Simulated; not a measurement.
Theory: DFT PBE, scalar-relativistic, plane waves, PAW. All cells share a 420 eV cutoff and Γ-centred k meshes spaced at most about 0.3 Å⁻¹ (about 0.25 or finer for metals, 2π included). No spin polarisation.

All energies are static (0 K, no zero-point motion).

Compare these two cells of Ge₂Te₃O, each relaxed at this level.

A.

```xyz
6
Lattice="3.4898 2.0148 3.3457 -3.4898 2.0148 3.3457 0.0000 -4.0297 3.3457" Properties=species:S:1:pos:R:3 pbc="T T T"
Ge    0.0000    0.0000    6.3553
Ge    0.0000    0.0000    3.6818
Te    0.0000   -2.0148    1.6729
Te   -1.7449    1.0074    1.6729
Te    1.7449    1.0074    1.6729
O     0.0000    0.0000    0.0000
```

B.

```xyz
6
Lattice="3.8427 0.0000 0.0000 -1.9213 3.3278 0.0000 0.0000 0.0000 10.7294" Properties=species:S:1:pos:R:3 pbc="T T T"
Ge    0.0000    2.2186    1.1296
Ge    1.9213    1.1093    9.5998
Te    0.0000    0.0000    5.3647
Te    1.9213    1.1093    3.0163
Te    0.0000    2.2186    7.7131
O     0.0000    0.0000    0.0000
```

Question: Which form is favoured at zero pressure, and by what margin per atom?

Answer: B is lower, by 230 meV/atom. A has space group R-3m (No. 166), 23.5 Å³/atom and no gap on its mesh; B has space group P-3m1 (No. 164), 22.9 Å³/atom and no gap. Counting Ge or Te atoms around O (for each partner element, those within 1.25 times its shortest distance or 1.15 times the sum of covalent radii, where it is the nearest in units of that sum or under 1.3; the shortest distance is added where it is long for a bond), A has O 6 from 2.6 Å and B has O 6 from 2.5 Å. Even the lower one lies +0.04 eV/atom against the reference forms of the elements (uncorrected), a margin that errors in the energy of the gaseous reference can exceed. In A, Ge is surrounded by 1 Ge at 2.67 Å and 3 Te at 2.85 Å; Te is surrounded by 2 O at 2.62 Å and 2 Ge at 2.85 Å; O is surrounded by 6 Te at 2.62 Å. In B, Ge is surrounded by 3 O at 2.49 Å, 3 Te at 2.91 Å and 3 Ge at 3.17 Å; Te on a site of symmetry -3m has 6 Te at 3.23 Å and 6 Te at 3.84 Å; O has 6 Ge at 2.49 Å; 1 more site not described. Both come from invented guesses. The lowest form computed isn't among them: it has space group P6/mmm (No. 191), 36.8 Å³/atom and lies 119 meV/atom below the best shown.

Spin–orbit coupling, which can matter for Te, is left out. The zero gap of R-3m, P-3m1 may come from the functional, which often closes small gaps. Cells relaxed within their symmetry can be saddle points. Some candidate types were left out of the draw beforehand, so a known form may be missing.
